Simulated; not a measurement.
Input

```yaml
crystal:
  lattice:
    - [2.9579811701, 0.0, 0.0]
    - [-1.478990585, 2.5616868372, 0.0]
    - [0.0, 0.0, 4.8303832507]
  atoms:
    - { symbol: As, position: [0.3333333333, 0.6666666667, 0.25] }
    - { symbol: As, position: [0.6666666667, 0.3333333333, 0.75] }
hamiltonian:
  xc: lda
  pseudopotentials:
    kind: paw
    paw:
      As: "pseudopotentials/As.paw"
basis:
  ecutwfc: 420
  fft_grid_basis: typed
kpoints:
  mp_grid: { grid: [12, 12, 7], shift: [0, 0, 0] }
magnetization:
  spin_polarized: false
scf:
  occupations: { method: fermi_dirac, width: 0.1 }
relax:
  max_steps: 60
  f_tol: 0.01
  cell: {}
```

Output

```
Warning: the record states the generating functional pbe (its physics header spells it `PBE`), which answers neither for hamiltonian.xc's functional nor for the lda family's — results may be inconsistent (PPs are generated against a specific XC)
Engine: dft, aarch64-unknown-linux-gnu
Pseudopotentials: kind: paw
Pseudopotential: As, paw, valence charge 15, recommended cutoff 420 eV (normal) 
Functional definition: SPW92
  exchange = slater_x
  correlation = pw_c
Crystal: 2 atoms, lattice volume = 36.602 Å³
Basis set: ecut = 420 eV, 701 PW (Γ)
Bands: 19, of which v1, the nominal top of the filled ones, is band 15 counted from 1 (14 counted from 0)
Symmetry: 24 space group operations
Space group: P63/mmc (ITA 194), of the structure as read, at distance tolerance 3.3e-5 Å
k-points: 76 of 1008
Non-local potential: As, projectors of the file, l = 0: 2, l = 1: 2, l = 2: 3, l = 3: 1
PAW form: soft (Blöchl's): semilocal exchange-correlation on the pseudo side does not see the compensation charge
PAW frozen core: As, regenerated for the run's functional, and the local potential with it (the file was generated under x = pbe(κ = 0.804, μ = 0.2195149727645171), c = pbe(β = 0.06672455060314922))
PAW one-centre angular grid: As, 590 points (default); XC on 64 Gauss nodes
Initial density: superposition of atomic densities (neutral atoms: chi_scale 0, normalization atom), corrected by the library's trained network
Initial wavefunctions: pseudopotential atomic-orbital guess
Functional: x = slater, c = lda
SCF iter   1: F=—  HF=-9546.438367 eV  |F-HF|=—  |Δ(HF+E_count)|=         —  Δρ=5.62e-3  dr2=7.16e-3  ethr=1.77e-3  ⟨swp⟩=5.0  Hψ=6461  notcnv=0
SCF iter   2: F=—  HF=-9546.436016 eV  |F-HF|=—  |Δ(HF+E_count)|=   2.35e-3  Δρ=3.36e-3  dr2=3.14e-3  ethr=2.39e-5  ⟨swp⟩=1.1  Hψ=2058  notcnv=0
SCF iter   3: F=—  HF=-9546.434796 eV  |F-HF|=—  |Δ(HF+E_count)|=   1.22e-3  Δρ=5.16e-4  dr2=1.18e-4  ethr=1.05e-5  ⟨swp⟩=2.0  Hψ=1809  notcnv=0
SCF iter   4: F=—  HF=-9546.434692 eV  |F-HF|=—  |Δ(HF+E_count)|=   1.04e-4  Δρ=2.73e-4  dr2=1.64e-5  ethr=3.95e-7  ⟨swp⟩=2.0  Hψ=2196  notcnv=0
SCF iter   5: F=—  HF=-9546.434683 eV  |F-HF|=—  |Δ(HF+E_count)|=   9.27e-6  Δρ=3.58e-5  dr2=3.04e-7  ethr=5.48e-8  ⟨swp⟩=2.0  Hψ=2574  notcnv=0
SCF iter   6: F=-9546.434683 eV  HF=-9546.434683 eV  |F-HF|=7.04e-9  |Δ(HF+E_count)|=   2.44e-8  Δρ=8.97e-6  dr2=3.20e-8  ethr=3.33e-10  ⟨swp⟩=4.1  Hψ=5166  notcnv=0
SCF 1 converged in 6 iterations: F = -9546.434683 eV  dr2 = 3.20e-8
relax step   1: F+E_penalty+E_count = -9546.43468273 eV  Δ(F+E_penalty+E_count) = +0.000e0 eV  max|allowed force component| = 6.939e-18 eV/Å  Δτ_max = 0.0000 Å  P = -1.006 GPa  Ω = 36.602 Å³  (6 SCF iters, dr2 threshold 1.00e-7 eV, accepted)
Crystal: 2 atoms, lattice volume = 35.835 Å³
...
iter 5 did not close the SCF: its close was put off for the readings that it lacked (scf_convergence_deferred on its scf_iter line)
SCF iter   5: F=-9546.450456 eV  HF=-9546.450456 eV  |F-HF|=3.64e-12  |Δ(HF+E_count)|=  2.00e-11  Δρ=4.86e-8  dr2=1.56e-13  ethr=1.00e-12  ⟨swp⟩=1.0  Hψ=1444  notcnv=0
iter 6 did not close the SCF: its close was put off for the readings that it lacked (scf_convergence_deferred on its scf_iter line)
SCF iter   6: F=-9546.450456 eV  HF=-9546.450456 eV  |F-HF|=1.82e-12  |Δ(HF+E_count)|=  1.82e-12  Δρ=3.13e-9  dr2=1.75e-15  ethr=1.00e-12  ⟨swp⟩=1.0  Hψ=1444  notcnv=0
iter 7 did not close the SCF: its close was put off for the readings that it lacked (scf_convergence_deferred on its scf_iter line)
SCF iter   7: F=-9546.450456 eV  HF=-9546.450456 eV  |F-HF|=3.64e-12  |Δ(HF+E_count)|=  1.82e-12  Δρ=5.13e-10  dr2=5.29e-17  ethr=1.00e-12  ⟨swp⟩=1.0  Hψ=1444  notcnv=0
SCF iter   8: F=-9546.450456 eV  HF=-9546.450456 eV  |F-HF|=0.00e0  |Δ(HF+E_count)|=  3.64e-12  Δρ=8.39e-11  dr2=9.99e-19  ethr=1.00e-12  ⟨swp⟩=1.6  Hψ=3322  notcnv=0
SCF 8 converged in 8 iterations: F = -9546.450456 eV  dr2 = 9.99e-19
relax step   8: F+E_penalty+E_count = -9546.45045604 eV  Δ(F+E_penalty+E_count) = +3.660e-5 eV  max|allowed force component| = 7.517e-18 eV/Å  Δτ_max = 0.0000 Å  P = +0.006 GPa  Ω = 36.167 Å³  stress off target by 1.26e-2 GPa  SCF on the basis re-selected at this cell (its energy is not comparable with the rows above)  (8 SCF iters)
basis re-selected at this cell: Δ(F+E_penalty+E_count) = +3.660e-5 eV, ΔP = +0.003 GPa vs the last step (what re-selecting the basis moved, of the pressure what is left beyond the Pulay correction that the steps carried, after the strain that the cell walked since its last selection, with what the two solves' SCF thresholds leave and, on support functions, any second-order correction that the steps lacked; it is no measure of the basis error at this ecutwfc). The dense FFT grid was sized anew with the basis: this SCF ran on 24×24×32 points, the steps before it on 20×20×36, so part of this shift can come from that change (see relax.cell in the input reference). This SCF's stress stands 1.26e-2 GPa from its target on what of the cell is left free (relax.cell.stress_tol is 5.00e-2 GPa) and its largest allowed force component is 7.52e-18 eV/Å (relax.f_tol is 1.00e-2 eV/Å): within both
SCF converged after 8 iterations
Free energy (F): -9546.450456 eV
Harris-Foulkes:  -9546.450456 eV  (|F-HF|=0.00e0)
Internal energy: -9546.417435 eV  (E = F + TS)
E sigma→0 (E₀):  -9546.433946 eV
Entropy (-TS):   -0.033021 eV (-16.510 meV/atom)
Fermi energy:    13.093562 eV
--- Per-component energies (eV) ---
  E_band       = -396.872217
  E_kinetic    = 207.040988
  E_local      = -2828.874223  (includes V_loc(G=0)·N_el)
  E_nonlocal   = -1331.595447
  E_hartree    = 1629.755562
  E_xc         = -159.234016
  E_vxc        = -160.656516  (∫ρ·V_xc dr)
  E_paw        = -3504.907216  (= ΣΔE_a)
  E_vpaw       = 457.701839  (= ΣTr[D̂ρ^β])
  E_aug_tail   = 0.000019  (compensation charges beyond the density's cutoff)
  E_ewald      = -3562.753562
  E_core_change = 4.150460  (= ΣΔE_core)
  E_smearing   = -0.033021  (= −TS)
  E_closure    = 0.000000  (closes the sum)
  Σ components = -9546.450456   (vs F -9546.450456, Δ=0.00e0)
--- Forces (eV/Å), atoms counted from 1 ---
  atom   1  As    -0.00000000    -0.00000000    -0.00000000
  atom   2  As     0.00000000     0.00000000     0.00000000
  max |Σ_I F_I| component: 4.63e-18 eV/Å
--- Stress (GPa, compression-positive) ---
        0.002324       0.000000       0.000000
        0.000000       0.002324      -0.000000
        0.000000      -0.000000       0.012571
  P = ⅓ Tr σ = 0.0057 GPa (0.057 kbar)
--- Relaxed structure (7 steps of the walk, 7 accepted, 1 SCFs on fresh bases) ---
  F+E_penalty+E_count = -9546.45045604 eV   max|allowed force component| = 7.517e-18 eV/Å   (the final SCF, on the basis selected at the relaxed cell)
  cell:  # Å, volume = 36.1675 Å³
    - [3.014061311125527, -2.941471626829117e-11, -1.6057469802018198e-18]
    - [-1.5070306555372892, 2.610253664013246, 8.028734900873295e-19]
    - [-2.622184818641355e-18, -1.6974913231672974e-32, 4.597093133519416]
  atoms:
    - { symbol: As, position: [0.33333333333333326, 0.6666666666666665, 0.25] }
    - { symbol: As, position: [0.6666666666666665, 0.3333333333333333, 0.7500000000000001] }
```

The run behind this (2 atoms in its input) took 8.8 s of wall time on 2 threads (processor not recorded). The program was a development build.
